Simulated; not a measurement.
The calculation used DFT PBE, scalar-relativistic, plane waves, PAW. All cells share a 420 eV cutoff and Γ-centred k meshes spaced about 0.3 Å⁻¹ or finer (0.25 for metals, 2π included). No spin polarisation.

Relaxed structures of B₃N, with energies over the first row. Coordination counts B atoms around N (those within 1.25 times the shortest such distance or 1.15 times the sum of covalent radii, 1.27 where that leaves under three).

```csv
#,form,sites,V (Å³/atom),coordination,ΔE (meV/atom)
1,R3m,"B 3a, 3a, 3a; N 3a",6.8,N 4,0
2,P-3m1,B 6i; N 2d,8.9,N 3,174
```

A further structure, relaxed alike:

```cif
data_structure
_symmetry_space_group_name_H-M 'P-4m2'
_symmetry_Int_Tables_number 115
_cell_length_a 2.4627
_cell_length_b 2.4627
_cell_length_c 4.4461
_cell_angle_alpha 90.000
_cell_angle_beta 90.000
_cell_angle_gamma 90.000
_cell_volume 26.97
loop_
_atom_site_label
_atom_site_type_symbol
_atom_site_symmetry_multiplicity
_atom_site_Wyckoff_symbol
_atom_site_fract_x
_atom_site_fract_y
_atom_site_fract_z
_atom_site_occupancy
B1 B 2 g 0.50000 0.00000 0.70395 1
B2 B 1 a 0.00000 0.00000 0.00000 1
N1 N 1 c 0.50000 0.50000 0.50000 1
```

Question: Place it among the others.

Answer: It is the lowest, 143 meV/atom below row 1, with space group P-4m2 (No. 115) and 6.7 Å³/atom. Counting B atoms around N, this cell and row 1 both have N 4. This cell and row 1 both hold B–B nets. Around B on a site of symmetry 2mm lie 2 N at 1.53 Å and 2 B at 1.80 Å; B on a site of symmetry -4m2 is surrounded by 4 B at 1.80 Å; around N lie 4 B at 1.53 Å.

Weakly bound directions are ill-defined at this level, which has no dispersion term (P-3m1), and this can change margins and order among such cells. Trial moments fell under 0.15 μB along the way in P-4m2, R3m and P-3m1; another start might hold them. The further cell has imaginary phonons (to 290i cm⁻¹), so it is a saddle point at this level. A kick in its own cell came back all the same. Other cells relaxed within their symmetry can be saddle points. Some structure types and database cells were kept out of the candidates from the start, so a known form may be missing.

Wall time of the runs, where recorded: PBE single point (6 runs, 4 to 8 atoms), 6 to 13 s each on one thread; PBE cell relaxation (3 runs, 4 to 8 atoms), 33 s to 2.2 min each on one thread; PBE phonon run, 8.9 min on 3 threads. They ran on Arm Neoverse V1. Launch command of the longest: `dft run input.yaml --threads 3 --pin off --max-ram 7680MiB --backend cpu --events-out ev --progress --plain --runs-dir out`. The times give a sense of scale, and aren't a controlled comparison. The hosts were shared, and the program was a development build.
